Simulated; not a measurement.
# All-electron DFT: Rb

Cell: elemental Rb built from the fcc lattice (four-atom cell) and then distorted.

Level of theory: PBE (LAPW, all electrons, scalar relativity, no spin–orbit coupling, point nucleus). Sampling: 2×2×2 (half-step shift) mesh with 0.15 eV Fermi–Dirac smearing (a coarse mesh, not converged over the zone). In metals such a mesh can move stress, forces and moments by their own size. Spin-restricted. Labels count atoms in the order given.

```xyz
4
Lattice="7.0225 0.2069 -0.1272 0.2069 7.2562 -0.0520 -0.1272 -0.0520 7.3339" Properties=species:S:1:pos:R:3 pbc="T T T"
Rb    5.3139    0.8319    3.9771
Rb    5.4177    4.2670    7.3103
Rb    8.7808    0.9935    7.5991
Rb    8.8966    4.6170    3.6145
```

Forces (eV/Å): Rb1 (-0.005, -0.020, -0.042); Rb2 (-0.037, 0.078, 0.048); Rb3 (0.020, -0.058, -0.043); Rb4 (0.021, 0.000, 0.037).

Stress tensor (GPa, compression positive):
```
-0.06 -0.04  0.02
-0.04  0.14  0.02
 0.02  0.02  0.18
```

- All-electron E − TS, for this scheme: -324493.275 eV
- Pressure: 0.09 GPa
- Largest force: 0.098 eV/Å

Task: The same cell and mesh under r2SCAN by all-electron PAW datasets generated for the cell without frozen cores, scalar-relativistic, point nucleus: what changes?

Result: Compared with PBE, the pressure rises by 0.08 GPa to 0.17 GPa, and the forces move by 0.008 eV/Å (r.m.s. over the atoms).

Task: What does LDA (PW92) by all-electron full-potential LAPW, scalar-relativistic, point nucleus give for this geometry?

Result: Compared with PBE, the pressure drops by 0.39 GPa to -0.30 GPa, and the forces move by 0.017 eV/Å (r.m.s. over the atoms).
